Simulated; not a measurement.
# Cd: a trial structure relaxed

Aim: relax a trial structure of Cd and see where it ends.

Method: DFT PBE, scalar-relativistic, plane waves, PAW.

**1. The structure to begin with**

It takes space group Pmmm (No. 47, orthorhombic). The conventional cell has a = 2.482 Å, b = 3.823 Å, c = 14.000 Å, α = 90.00°, β = 90.00°, γ = 90.00°. Cd (site symmetry mmm) has 2 Cd at 2.48 Å as nearest neighbours.

Structure file:

```
Cd
1.0
     2.48226    0.00000    0.00000
     0.00000    3.82305    0.00000
     0.00000    0.00000   14.00000
Cd
1
Direct
  0.00000 0.00000 0.50000
```

The cell is invented: random sheet by layer group and Wyckoff sites. The dimensions are guesses.

Only a and b are periodic; c spans vacuum, so the box's volume, pressure and space group aren't properties of the sheet.

**2. The guess as it stands, on a coarse mesh**

Contents of input.yaml:

```yaml
crystal:
  lattice:
    - [2.482265, 0.0, 0.0]
    - [0.0, 3.823051, 0.0]
    - [0.0, 0.0, 14.0]
  atoms:
    - { symbol: Cd, position: [0.0, 0.0, 0.5] }
  periodic: [true, true, false]
basis:
  ecutwfc: 420
kpoints:
  mp_grid: { grid: [8, 4, 1] }
hamiltonian:
  xc: pbe
scf:
  occupations: { method: gaussian, width: 0.1 }
  lower_state_search: "off"
output:
  forces: true
  stress: true
  eigenvalues: true
```

Launch:

```sh
$ dft run input.yaml --threads 1 --pin off --max-ram 2048MiB --backend cpu --events-out ev --progress --plain --runs-dir out
```

The program printed (excerpt; [...] marks lines left out):

```text
[...]
SCF converged after 6 iterations
Free energy (F): -8253.732361 eV
[...]
E sigma→0 (E₀):  -8253.732357 eV
Entropy (-TS):   -0.000008 eV (-0.008 meV/atom)
Fermi energy:    -3.348768 eV
[...]
--- Forces (eV/Å), atoms counted from 1 ---
  atom   1  Cd     0.00000000     0.00000000     0.00000000
[...]
--- 2D stress c σ (N/m, compression-positive) ---
        8.415487      -0.000000       0.000000
       -0.000000      -0.991564       0.000000
        0.000000       0.000000       0.000000
  P = ½ c Tr σ = 3.7120 N/m
--- Band table (eV; the first three rows and the last of 15) ---
  k-point 0: bands = ["-106.4534", "-67.5097", "-67.4514", "-67.3908", "-14.2478", "-12.4470", "-12.3001", "-11.5004", "-11.4296", "-8.8799", "-3.5955", "-0.4853 (-0.4921°)", "0.0166", "0.7022"]
[...]
  ° read free of the cell's end (the report's vacuum.weakly_bound_levels)
```

Run time: 2.2 s. Hardware: 1 thread of Arm Neoverse V2, shared host; peak memory 0.37 GiB.

From the probe: largest force 0.00 eV/Å, gap on this mesh none (metal). A guess like this is first relaxed loosely on the coarse mesh.

**3. A loose first relaxation**

Changes to input.yaml since step 2:

```diff
@@ -21 +21,6 @@
   eigenvalues: true
+relax:
+  adjacent_minimum: "off"
+  f_tol: 0.04
+  max_steps: 70
+  cell: { stress_2d_tol: 0.16 }
```

Launch:

```sh
$ dft run input.yaml --threads 1 --pin off --max-ram 2048MiB --backend cpu --events-out ev --progress --plain --runs-dir out
```

The program printed:

```text
Warning: crystal.periodic: the lattice vector that does not repeat stood 0.000° off the slab's normal, 14.000 Å along it as the deck builds it. The run solves the slab on a vector along the normal, 23.800 Å long, with every atom where it was (on the deck's vector they left 14.00 Å outside them, and the widest stretch free of ions among them is 0.00 Å). A fractional position that the run reports is one of the run's cell, which starts as this one, and not of the deck's: it goes into a deck with that cell's vectors. The slab on that cell runs as it stands in a deck that lists each atom with its symbol and moment, types crystal.periodic and leaves out crystal.checkpoint, crystal.saddle_side, crystal.structure_sha256, crystal.space_group, crystal.setting, crystal.reduce_to_primitive, crystal.supercell, crystal.defects and each atom's wyckoff. Where those keys changed the vectors of the plane, lay the indices of each lattice_plane and lattice_line anew on these rows. Along the normal they count this vector already. An outside_sphere can name other atoms there (type this run's as sites). In the order of the run's atom list the slab is: crystal.lattice: [[2.482265, 0.0, 0.0], [0.0, 3.823051, 0.0], [0.0, 0.0, 23.8]]; position: [0.0, 0.0, 0.29411764705882354];
Warning: RAYON_NUM_THREADS=1 ignored (pool sized by the plan → 1); use --threads N
crystal.periodic: the lattice vector that does not repeat stood 0.000° off the slab's normal, 14.000 Å along it as the deck builds it. The run solves the slab on a vector along the normal, 23.800 Å long, with every atom where it was (on the deck's vector they left 14.00 Å outside them, and the widest stretch free of ions among them is 0.00 Å). A fractional position that the run reports is one of the run's cell, which starts as this one, and not of the deck's: it goes into a deck with that cell's vectors. The slab on that cell runs as it stands in a deck that lists each atom with its symbol and moment, types crystal.periodic and leaves out crystal.checkpoint, crystal.saddle_side, crystal.structure_sha256, crystal.space_group, crystal.setting, crystal.reduce_to_primitive, crystal.supercell, crystal.defects and each atom's wyckoff. Where those keys changed the vectors of the plane, lay the indices of each lattice_plane and lattice_line anew on these rows. Along the normal they count this vector already. An outside_sphere can name other atoms there (type this run's as sites). In the order of the run's atom list the slab is: crystal.lattice: [[2.482265, 0.0, 0.0], [0.0, 3.823051, 0.0], [0.0, 0.0, 23.8]]; position: [0.0, 0.0, 0.29411764705882354];
Engine: dft, aarch64-unknown-linux-gnu
Pseudopotentials: kind: paw
Pseudopotential: Cd, paw, valence charge 20, recommended cutoff 420 eV (normal), Cd.paw
Functional definition: PBE
  parameter kappa = 0.804
  parameter beta = 0.06672455060314922
  exchange = pbe_x(kappa = kappa, mu = beta*pi^2/3)
  correlation = pbe_c(beta = beta)
Crystal: 1 atoms, lattice volume = 225.858 Å³
Basis set: ecut = 420 eV, 4435 PW (Γ), exchange–correlation on 36×54×320 points (8 copies of the dense FFT grid, shifted against one another)
Bands: 14, of which v1, the nominal top of the filled ones, is band 10 counted from 1 (9 counted from 0)
Symmetry: 8 space group operations
Space group: Pmmm (ITA 47), of the structure as read, at distance tolerance 6.1e-5 Å
k-points: 15 of 32
Non-local potential: Cd, projectors of the file, l = 0: 3, l = 1: 2, l = 2: 2, l = 3: 1
PAW form: soft (Blöchl's): semilocal exchange-correlation on the pseudo side does not see the compensation charge
PAW one-centre angular grid: Cd, 590 points (default); XC on 64 Gauss nodes
Initial density: superposition of atomic densities (neutral atoms: chi_scale 0, normalization atom), corrected by the library's trained network
Initial wavefunctions: pseudopotential atomic-orbital guess
Functional: x = pbe(κ = 0.804, μ = 0.2195149727645171), c = pbe(β = 0.06672455060314922)
SCF iter   1: F=—  HF=-8253.732675 eV  |F-HF|=—  |Δ(HF+E_count)|=         —  Δρ=1.04e-3  dr2=5.81e-3  ethr=1.77e-3  ⟨swp⟩=9.3  Hψ=1520  notcnv=0
preconditioner: auto → Resta (q_TF=auto, 1.821 Å⁻¹)  ε∞=1.5  [insulator: Δε(μ)=0.507 eV  Ē_g=12.315 eV  σ=0.100 eV  W_gap=1.00  n_scr=22 (ndim 8)  ℏωp=8.6 eV  f_vac=0.812  D(μ)=0.00/eV (n_scr^D=0)  ε∞_Penn≈1.5  vacuum switching on, ρ_ref=1.1e-2 e/Å³]
SCF iter   2: F=—  HF=-8253.732330 eV  |F-HF|=—  |Δ(HF+E_count)|=   3.45e-4  Δρ=4.54e-4  dr2=1.39e-3  ethr=2.91e-5  ⟨swp⟩=3.1  Hψ=554  notcnv=0
SCF iter   3: F=—  HF=-8253.732414 eV  |F-HF|=—  |Δ(HF+E_count)|=   8.33e-5  Δρ=2.63e-4  dr2=1.11e-4  ethr=6.95e-6  ⟨swp⟩=2.5  Hψ=362  notcnv=0
SCF iter   4: F=—  HF=-8253.732375 eV  |F-HF|=—  |Δ(HF+E_count)|=   3.88e-5  Δρ=4.34e-5  dr2=3.93e-6  ethr=5.56e-7  ⟨swp⟩=3.4  Hψ=444  notcnv=0
SCF iter   5: F=—  HF=-8253.732361 eV  |F-HF|=—  |Δ(HF+E_count)|=   1.41e-5  Δρ=1.76e-5  dr2=5.59e-7  ethr=1.96e-8  ⟨swp⟩=2.7  Hψ=316  notcnv=0
iter 6 did not close the SCF: its close was put off until two iterations running show no level that it waits for move by more than its bar (scf_convergence_deferred on its scf_iter line)
SCF iter   6: F=-8253.732361 eV  HF=-8253.732361 eV  |F-HF|=1.99e-9  |Δ(HF+E_count)|=   5.77e-7  Δρ=1.65e-6  dr2=3.62e-9  ethr=5.00e-10  ⟨swp⟩=11.3  Hψ=1244  notcnv=0
iter 7 did not close the SCF: its close was put off until two iterations running show no level that it waits for move by more than its bar (scf_convergence_deferred on its scf_iter line)
SCF iter   7: F=-8253.732361 eV  HF=-8253.732361 eV  |F-HF|=9.09e-12  |Δ(HF+E_count)|=   2.75e-9  Δρ=2.24e-7  dr2=7.83e-11  ethr=1.81e-11  ⟨swp⟩=2.1  Hψ=676  notcnv=0
SCF iter   8: F=-8253.732361 eV  HF=-8253.732361 eV  |F-HF|=1.82e-12  |Δ(HF+E_count)|=  1.64e-11  Δρ=6.97e-8  dr2=1.01e-11  ethr=1.00e-12  ⟨swp⟩=2.1  Hψ=628  notcnv=0
SCF 1 converged in 8 iterations: F = -8253.732361 eV  dr2 = 1.01e-11
relax step   1: F+E_penalty+E_count = -8253.73236128 eV  Δ(F+E_penalty+E_count) = +0.000e0 eV  max|allowed force component| = 0.000e0 eV/Å  Δτ_max = 0.0000 Å  P = +3.712 N/m  Ω = 225.858 Å³  fix = [c, alpha, beta]  reactions: c +0.000 N/m  (8 SCF iters, dr2 threshold 1.00e-7 eV, accepted)
Crystal: 1 atoms, lattice volume = 234.511 Å³
Basis set: ecut = 420 eV, 4635 PW (Γ), exchange–correlation on 36×54×320 points (8 copies of the dense FFT grid, shifted against one another)
Initial density: handed on by an earlier stage of this run
Initial wavefunctions: those handed on with the density
iter 1 solved again at ethr=5.87e-6 eV; its pass at ethr=3.10e-3 eV (dr2=1.17e-3 eV) is discarded
SCF iter   1: F=—  HF=-8253.901833 eV  |F-HF|=—  |Δ(HF+E_count)|=         —  Δρ=8.67e-4  dr2=1.52e-3  ethr=5.87e-6  ⟨swp⟩=3.1  Hψ=1695  notcnv=0
preconditioner: auto → Resta (q_TF=auto, 1.810 Å⁻¹)  ε∞=1.5  [insulator: Δε(μ)=0.306 eV  Ē_g=11.996 eV  σ=0.100 eV  W_gap=0.97  n_scr=22 (ndim 8)  ℏωp=8.4 eV  f_vac=0.815  D(μ)=0.07/eV (n_scr^D=0)  ε∞_Penn≈1.5  vacuum switching on, ρ_ref=1.0e-2 e/Å³]
SCF iter   2: F=—  HF=-8253.901450 eV  |F-HF|=—  |Δ(HF+E_count)|=   3.83e-4  Δρ=2.95e-4  dr2=1.59e-4  ethr=5.87e-6  ⟨swp⟩=2.6  Hψ=378  notcnv=0
SCF iter   3: F=—  HF=-8253.901412 eV  |F-HF|=—  |Δ(HF+E_count)|=   3.72e-5  Δρ=1.34e-4  dr2=3.35e-5  ethr=7.95e-7  ⟨swp⟩=2.9  Hψ=356  notcnv=0
SCF iter   4: F=—  HF=-8253.901382 eV  |F-HF|=—  |Δ(HF+E_count)|=   3.04e-5  Δρ=1.28e-5  dr2=2.64e-7  ethr=1.67e-7  ⟨swp⟩=2.1  Hψ=311  notcnv=0
SCF iter   5: F=-8253.901382 eV  HF=-8253.901382 eV  |F-HF|=8.17e-9  |Δ(HF+E_count)|=   2.26e-7  Δρ=2.62e-6  dr2=1.14e-8  ethr=5.00e-10  ⟨swp⟩=10.0  Hψ=1278  notcnv=0
SCF 2 converged in 5 iterations: F = -8253.901382 eV  dr2 = 1.14e-8
relax step   2: F+E_penalty+E_count = -8253.90138223 eV  Δ(F+E_penalty+E_count) = -1.690e-1 eV  max|allowed force component| = 0.000e0 eV/Å  Δτ_max = 0.0000 Å  P = +1.389 N/m  Ω = 234.511 Å³  energy of the carried Pulay correction = -4.002e-4 eV  fix = [c, alpha, beta]  reactions: c +0.000 N/m  (5 SCF iters, dr2 threshold 1.00e-7 eV, accepted)
Crystal: 1 atoms, lattice volume = 237.849 Å³
Basis set: ecut = 420 eV, 4667 PW (Γ), exchange–correlation on 36×54×320 points (8 copies of the dense FFT grid, shifted against one another)
iter 1 solved again at ethr=2.79e-6 eV; its pass at ethr=3.10e-3 eV (dr2=5.58e-4 eV) is discarded
SCF iter   1: F=—  HF=-8253.960875 eV  |F-HF|=—  |Δ(HF+E_count)|=         —  Δρ=5.28e-4  dr2=6.93e-4  ethr=2.79e-6  ⟨swp⟩=3.2  Hψ=1663  notcnv=0
preconditioner: auto → LDOS  [metal: Δε(μ)=0.094 eV  Ē_g=11.832 eV  σ=0.100 eV  W_gap=0.49  n_scr=22 (ndim 8)  ℏωp=8.3 eV  f_vac=0.814  D(μ)=0.57/eV (n_scr^D=4)  β→1.0]
SCF iter   2: F=—  HF=-8253.961024 eV  |F-HF|=—  |Δ(HF+E_count)|=   1.49e-4  Δρ=6.73e-4  dr2=8.28e-4  ethr=2.79e-6  ⟨swp⟩=2.1  Hψ=376  notcnv=0
SCF iter   3: F=—  HF=-8253.960721 eV  |F-HF|=—  |Δ(HF+E_count)|=   3.03e-4  Δρ=6.57e-5  dr2=1.52e-5  ethr=2.79e-6  ⟨swp⟩=2.7  Hψ=415  notcnv=0
SCF iter   4: F=—  HF=-8253.960703 eV  |F-HF|=—  |Δ(HF+E_count)|=   1.79e-5  Δρ=1.24e-5  dr2=7.77e-7  ethr=7.58e-8  ⟨swp⟩=2.5  Hψ=316  notcnv=0
iter 5 did not close the SCF: its close was put off until two iterations running show no level that it waits for move by more than its bar (scf_convergence_deferred on its scf_iter line)
SCF iter   5: F=-8253.960703 eV  HF=-8253.960703 eV  |F-HF|=1.84e-8  |Δ(HF+E_count)|=   5.14e-7  Δρ=1.51e-6  dr2=7.87e-9  ethr=5.00e-10  ⟨swp⟩=10.1  Hψ=1271  notcnv=0
iter 6 did not close the SCF: its close was put off until two iterations running show no level that it waits for move by more than its bar (scf_convergence_deferred on its scf_iter line)
SCF iter   6: F=-8253.960703 eV  HF=-8253.960703 eV  |F-HF|=1.90e-9  |Δ(HF+E_count)|=   1.92e-8  Δρ=3.03e-7  dr2=3.01e-10  ethr=3.94e-11  ⟨swp⟩=2.7  Hψ=731  notcnv=0
SCF iter   7: F=-8253.960703 eV  HF=-8253.960703 eV  |F-HF|=7.09e-11  |Δ(HF+E_count)|=   1.92e-9  Δρ=5.40e-8  dr2=6.47e-12  ethr=1.50e-12  ⟨swp⟩=1.8  Hψ=677  notcnv=0
SCF 3 converged in 7 iterations: F = -8253.960703 eV  dr2 = 6.47e-12
relax step   3: F+E_penalty+E_count = -8253.96070347 eV  Δ(F+E_penalty+E_count) = -5.932e-2 eV  max|allowed force component| = 0.000e0 eV/Å  Δτ_max = 0.0000 Å  P = +0.305 N/m  Ω = 237.849 Å³  energy of the carried Pulay correction = -5.797e-4 eV  fix = [c, alpha, beta]  reactions: c +0.000 N/m  (7 SCF iters, dr2 threshold 1.00e-7 eV, accepted)
Crystal: 1 atoms, lattice volume = 232.296 Å³
Basis set: ecut = 420 eV, 4553 PW (Γ), exchange–correlation on 36×54×320 points (8 copies of the dense FFT grid, shifted against one another)
iter 1 solved again at ethr=7.86e-6 eV; its pass at ethr=3.10e-3 eV (dr2=1.57e-3 eV) is discarded
SCF iter   1: F=—  HF=-8253.982100 eV  |F-HF|=—  |Δ(HF+E_count)|=         —  Δρ=4.55e-4  dr2=1.58e-3  ethr=7.86e-6  ⟨swp⟩=3.0  Hψ=1699  notcnv=0
preconditioner: auto → LDOS  [metal: Δε(μ)=0.060 eV  Ē_g=11.750 eV  σ=0.100 eV  W_gap=0.33  n_scr=18 (ndim 8)  ℏωp=8.4 eV  f_vac=0.814  D(μ)=0.70/eV (n_scr^D=4)  β→1.0]
SCF iter   2: F=—  HF=-8253.981829 eV  |F-HF|=—  |Δ(HF+E_count)|=   2.71e-4  Δρ=2.77e-4  dr2=2.03e-4  ethr=7.86e-6  ⟨swp⟩=2.4  Hψ=337  notcnv=0
SCF iter   3: F=—  HF=-8253.981902 eV  |F-HF|=—  |Δ(HF+E_count)|=   7.35e-5  Δρ=3.68e-4  dr2=2.52e-4  ethr=1.02e-6  ⟨swp⟩=2.7  Hψ=424  notcnv=0
SCF iter   4: F=—  HF=-8253.981812 eV  |F-HF|=—  |Δ(HF+E_count)|=   9.01e-5  Δρ=3.60e-5  dr2=3.96e-6  ethr=1.02e-6  ⟨swp⟩=2.9  Hψ=375  notcnv=0
SCF iter   5: F=—  HF=-8253.981825 eV  |F-HF|=—  |Δ(HF+E_count)|=   1.25e-5  Δρ=4.42e-6  dr2=6.78e-8  ethr=5.00e-10  ⟨swp⟩=8.3  Hψ=1538  notcnv=0
SCF iter   6: F=-8253.981825 eV  HF=-8253.981825 eV  |F-HF|=8.02e-9  |Δ(HF+E_count)|=   2.05e-7  Δρ=7.51e-7  dr2=1.59e-9  ethr=3.39e-10  ⟨swp⟩=4.5  Hψ=895  notcnv=0
SCF 4 converged in 6 iterations: F = -8253.981825 eV  dr2 = 1.59e-9
relax step   4: F+E_penalty+E_count = -8253.98182499 eV  Δ(F+E_penalty+E_count) = -2.112e-2 eV  max|allowed force component| = 0.000e0 eV/Å  Δτ_max = 0.0000 Å  P = -0.177 N/m  Ω = 232.296 Å³  energy of the carried Pulay correction = -4.209e-4 eV  fix = [c, alpha, beta]  reactions: c +0.000 N/m  (6 SCF iters, dr2 threshold 1.00e-7 eV, accepted)
Crystal: 1 atoms, lattice volume = 229.711 Å³
Basis set: ecut = 420 eV, 4525 PW (Γ), exchange–correlation on 36×54×320 points (8 copies of the dense FFT grid, shifted against one another)
iter 1 solved again at ethr=4.17e-7 eV; its pass at ethr=3.10e-3 eV (dr2=8.35e-5 eV) is discarded
SCF iter   1: F=—  HF=-8253.982734 eV  |F-HF|=—  |Δ(HF+E_count)|=         —  Δρ=1.39e-4  dr2=7.68e-5  ethr=4.17e-7  ⟨swp⟩=3.1  Hψ=1558  notcnv=0
preconditioner: auto → LDOS  [insulator: Δε(μ)=0.383 eV  Ē_g=11.729 eV  σ=0.100 eV  W_gap=0.53  n_scr=18 (ndim 8)  ℏωp=8.5 eV  f_vac=0.816  D(μ)=0.94/eV (n_scr^D=6)  ε∞_Penn≈1.5  β→1.0]
SCF iter   2: F=—  HF=-8253.982758 eV  |F-HF|=—  |Δ(HF+E_count)|=   2.41e-5  Δρ=1.96e-4  dr2=6.38e-5  ethr=3.84e-7  ⟨swp⟩=2.1  Hψ=346  notcnv=0
SCF iter   3: F=—  HF=-8253.982738 eV  |F-HF|=—  |Δ(HF+E_count)|=   1.96e-5  Δρ=2.12e-5  dr2=2.28e-6  ethr=3.19e-7  ⟨swp⟩=3.1  Hψ=415  notcnv=0
SCF iter   4: F=—  HF=-8253.982738 eV  |F-HF|=—  |Δ(HF+E_count)|=   2.17e-7  Δρ=6.37e-6  dr2=1.38e-7  ethr=1.14e-8  ⟨swp⟩=2.3  Hψ=312  notcnv=0
SCF iter   5: F=-8253.982738 eV  HF=-8253.982738 eV  |F-HF|=5.17e-9  |Δ(HF+E_count)|=   9.13e-8  Δρ=1.37e-6  dr2=5.50e-9  ethr=5.00e-10  ⟨swp⟩=9.3  Hψ=1146  notcnv=0
SCF 5 converged in 5 iterations: F = -8253.982738 eV  dr2 = 5.50e-9
relax step   5: F+E_penalty+E_count = -8253.98273845 eV  Δ(F+E_penalty+E_count) = -9.135e-4 eV  max|allowed force component| = 0.000e0 eV/Å  Δτ_max = 0.0000 Å  P = -0.073 N/m  Ω = 229.711 Å³  energy of the carried Pulay correction = -3.149e-4 eV  fix = [c, alpha, beta]  reactions: c +0.000 N/m  (5 SCF iters, dr2 threshold 1.00e-7 eV, accepted)
Basis set: ecut = 420 eV, 4525 PW (Γ), exchange–correlation on 40×48×320 points (8 copies of the dense FFT grid, shifted against one another)
Initial wavefunctions: pseudopotential atomic-orbital guess (no wavefunctions were taken with the density)
iter 1 solved again at ethr=2.69e-7 eV; its pass at ethr=3.10e-3 eV (dr2=5.38e-5 eV) is discarded
SCF iter   1: F=—  HF=-8253.983128 eV  |F-HF|=—  |Δ(HF+E_count)|=         —  Δρ=6.66e-5  dr2=1.32e-6  ethr=2.69e-7  ⟨swp⟩=5.3  Hψ=2263  notcnv=0
preconditioner: auto → LDOS  [insulator: Δε(μ)=0.383 eV  Ē_g=11.739 eV  σ=0.100 eV  W_gap=0.51  n_scr=18 (ndim 8)  ℏωp=8.5 eV  f_vac=0.815  D(μ)=0.93/eV (n_scr^D=6)  ε∞_Penn≈1.5  β→1.0]
SCF iter   2: F=—  HF=-8253.983146 eV  |F-HF|=—  |Δ(HF+E_count)|=   1.76e-5  Δρ=2.05e-5  dr2=6.43e-7  ethr=6.58e-9  ⟨swp⟩=2.7  Hψ=390  notcnv=0
SCF iter   3: F=—  HF=-8253.983145 eV  |F-HF|=—  |Δ(HF+E_count)|=   1.27e-7  Δρ=1.36e-5  dr2=3.08e-7  ethr=3.21e-9  ⟨swp⟩=2.3  Hψ=389  notcnv=0
SCF iter   4: F=—  HF=-8253.983145 eV  |F-HF|=—  |Δ(HF+E_count)|=   5.08e-8  Δρ=5.30e-6  dr2=4.57e-8  ethr=1.54e-9  ⟨swp⟩=2.5  Hψ=354  notcnv=0
SCF iter   5: F=—  HF=-8253.983145 eV  |F-HF|=—  |Δ(HF+E_count)|=   8.16e-9  Δρ=1.25e-6  dr2=2.78e-9  ethr=2.28e-10  ⟨swp⟩=2.5  Hψ=401  notcnv=0
SCF iter   6: F=-8253.983145 eV  HF=-8253.983145 eV  |F-HF|=1.80e-10  |Δ(HF+E_count)|=  1.24e-10  Δρ=1.84e-7  dr2=6.25e-11  ethr=1.00e-12  ⟨swp⟩=7.3  Hψ=1349  notcnv=0
SCF 6 converged in 6 iterations: F = -8253.983145 eV  dr2 = 6.25e-11
relax step   6: F+E_penalty+E_count = -8253.98314541 eV  Δ(F+E_penalty+E_count) = -4.070e-4 eV  max|allowed force component| = 0.000e0 eV/Å  Δτ_max = 0.0000 Å  P = -0.060 N/m  Ω = 229.711 Å³  fix = [c, alpha, beta]  reactions: c +0.000 N/m  stress off target by 1.18e-1 N/m on what of the cell is left free  SCF on the basis re-selected at this cell (its energy is not comparable with the rows above)  (6 SCF iters)
basis re-selected at this cell: Δ(F+E_penalty+E_count) = -4.070e-4 eV, ΔP = +0.013 N/m vs the last step (what re-selecting the basis moved, of the pressure what is left beyond the Pulay correction that the steps carried, after the strain that the cell walked since its last selection, with what the two solves' SCF thresholds leave and, on support functions, any second-order correction that the steps lacked; it is no measure of the basis error at this ecutwfc). The dense FFT grid was sized anew with the basis: this SCF ran on 20×24×160 points, the steps before it on 18×27×160, so part of this shift can come from that change (see relax.cell in the input reference). This SCF's stress stands 1.18e-1 N/m from its target on what of the cell is left free (relax.cell.stress_2d_tol is 1.60e-1 N/m) and its largest allowed force component is 0.00e0 eV/Å (relax.f_tol is 4.00e-2 eV/Å): within both
SCF converged after 6 iterations
Free energy (F): -8253.983145 eV
Harris-Foulkes:  -8253.983145 eV  (|F-HF|=1.80e-10)
Internal energy: -8253.978510 eV  (E = F + TS)
E sigma→0 (E₀):  -8253.980828 eV
Entropy (-TS):   -0.004635 eV (-4.635 meV/atom)
Fermi energy:    -3.400927 eV
--- Per-component energies (eV) ---
  E_band       = -747.474107
  E_kinetic    = 504.755696
  E_local      = -23687.391517  (includes V_loc(G=0)·N_el)
  E_nonlocal   = 31.686317
  E_hartree    = 11581.617069
  E_xc         = -176.147142
  E_vxc        = -220.709798  (∫ρ·V_xc dr)
  E_paw        = -4082.316372  (= ΣΔE_a)
  E_vpaw       = -539.048120  (= ΣTr[D̂ρ^β])
  E_aug_tail   = 0.000013  (compensation charges beyond the density's cutoff)
  E_ewald      = 7573.817423
  E_smearing   = -0.004635  (= −TS)
  E_closure    = -0.000000  (closes the sum)
  Σ components = -8253.983145   (vs F -8253.983145, Δ=0.00e0)
--- Forces (eV/Å), atoms counted from 1 ---
  atom   1  Cd     0.00000000     0.00000000     0.00000000
  max |Σ_I F_I| component: 6.31e-30 eV/Å
--- 2D stress c σ (N/m, compression-positive) ---
       -0.002186      -0.000000      -0.000000
       -0.000000      -0.117617       0.000000
        0.000000       0.000000       0.000000
  P = ½ c Tr σ = -0.0599 N/m
--- Band table (eV; the first three rows and the last of 15) ---
  k-point 0: bands = ["-106.1283", "-67.2191", "-67.1506", "-67.1178", "-13.0386", "-12.1984", "-11.9278", "-11.5523", "-11.4418", "-8.6655", "-3.4033", "-0.4320 (-0.4398°)", "0.0721", "0.7195"]
  k-point 1: bands = ["-106.1283", "-67.2190", "-67.1524", "-67.1177", "-13.0210", "-12.0348", "-12.0207", "-11.5484", "-11.4808", "-7.9013", "-2.6169", "-0.7364 (-0.7364°)", "0.3259", "0.8295"]
  k-point 2: bands = ["-106.1282", "-67.2188", "-67.1542", "-67.1176", "-13.0040", "-12.1094", "-11.8847", "-11.5445", "-11.5194", "-6.1680", "-4.1472", "-1.2062", "1.3703", "2.5616"]
  k-point 14: bands = ["-106.1214", "-67.2111", "-67.2111", "-67.1464", "-12.4958", "-12.4218", "-11.9448", "-11.7860", "-11.1103", "-1.6164", "-0.1629", "0.2256", "3.3466", "3.3690"]
  ° read free of the cell's end (the report's vacuum.weakly_bound_levels)
--- Relaxed structure (5 steps of the walk, 5 accepted, 1 SCFs on fresh bases) ---
  F+E_penalty+E_count = -8253.98314541 eV   max|allowed force component| = 0.000e0 eV/Å   (the final SCF, on the basis selected at the relaxed cell)
  cell:  # Å, volume = 229.7110 Å³
    - [2.7555347602281954, -3.1401081066147766e-34, 0.0]
    - [-4.836225558955925e-34, 3.5026680283880816, 0.0]
    - [0.0, 0.0, 23.8]
  atoms:
    - { symbol: Cd, position: [0.0, 0.0, 0.2941176470588235] }
```

Wall time 16 s (1 thread of Arm Neoverse V2, shared host); peak memory 0.39 GiB.

Step by step:

```csv
step,energy from step 1 (eV/cell),largest force component (eV/Å),area (Å²)
1,0.0000,0.0000,9.490
2,-0.1690,0.0000,9.853
3,-0.2283,0.0000,9.994
4,-0.2495,0.0000,9.760
5,-0.2504,0.0000,9.652
6,-0.2508,0.0000,9.652
```

Step 1 is the start. The plane-wave basis is chosen anew at step 6, where the geometry repeats and the energy can jump. The program itself set the box along c to 23.8 Å, to cut off the images.

```csv
,before,after
a (Å),2.482,2.756
b (Å),3.823,3.503
γ (°),90.0,90.0
area (Å²/atom),9.49,9.65
thickness between outermost nuclei (Å),0.00,0.00
shortest distance (Å),2.482,2.756
layer group,pmmm (No. 37),pmmm (No. 37)
```

[end of part 1 of 3]
